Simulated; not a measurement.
Mg2Ge in the antifluorite structure, relaxed with r2SCAN in a plane-wave code. The symmetry is Fm-3m (No. 225, cubic); conventional cell a = 6.366 Å, 21.50 Å³ an atom. Around Ge lie 8 Mg at 2.76 Å; around Mg lie 4 Ge at 2.76 Å.

The axes x, y and z are those of this cell:
```
Ge Mg
1.0
     0.00000    3.18310    3.18310
     3.18310    0.00000    3.18310
     3.18310    3.18310    0.00000
Ge Mg
1 2
Direct
  0.00000 0.00000 0.00000
  0.25000 0.25000 0.25000
  0.75000 0.75000 0.75000
```

Unstrained: The r2SCAN gap is indirect, 0.438 eV (Γ to X), below the direct gap of 1.669 eV at Γ. With HSE06 the valence top lies at Γ and the conduction bottom at X, 0.512 eV higher; the smallest vertical gap, at Γ, is 1.752 eV. Meshes: r2SCAN 8×8×8, HSE06 6×6×6. Strains are changes of length per length. After each strain the atoms were relaxed again with r2SCAN within the symmetry that the strain leaves, so tilts or polar shifts that break it weren't tested; points keep the names that they have in the unstrained zone. Calculated for a static, non-magnetic cell.

Task: Apply isotropic +3.13 % on every length. How far does the gap move, against the unstrained cell?

Result: r2SCAN: the gap goes from 0.438 to 0.502 eV (+0.064 eV). HSE06: the gap goes from 0.512 to 0.570 eV (+0.058 eV). The r2SCAN energy rises by 29.9 meV an atom.

Task: For epitaxial +3.02 % in the xy plane, how far does the free direction move, and what happens to the gap?

Result: The normal strain at zero normal stress is -1.00 %, 0.33 of the in-plane strain with the sign turned. r2SCAN: the gap goes from 0.438 to 0.243 eV (-0.195 eV); with r2SCAN the top three valence levels at Γ, degenerate before, become 1+2 from the top over 174 meV. HSE06: the gap goes from 0.512 to 0.318 eV (-0.194 eV).

Task: One strain changed the r2SCAN stress by xx +10.05, yy +10.05, zz +3.30 GPa (compression positive) and the gap by -0.282 eV (r2SCAN), -0.276 eV (HSE06). Which kind of strain was it, and roughly how large?

Result: Biaxial -5.41 % in x and y, z held. The pattern of the stress gives the kind; the size needs the stiffness, so it is an estimate.

The runs are scalar-relativistic, without spin-orbit coupling.

The meshes of the hybrids are coarse, so their gaps aren't converged to the digits shown.

The splittings at Γ are without spin-orbit coupling, which regroups them where it is of like size or larger.

Wall times with 3 atoms in the input: r2SCAN single point (4 runs), 1.4 to 3.1 s each; HSE06 single point (4 runs), 25 to 34 s each. They ran on 4 threads of Intel Xeon 6975P-C (Granite Rapids), where recorded. The times give a sense of scale, and aren't a controlled comparison. Some hosts were shared, so the times are rough. The program was a development build.
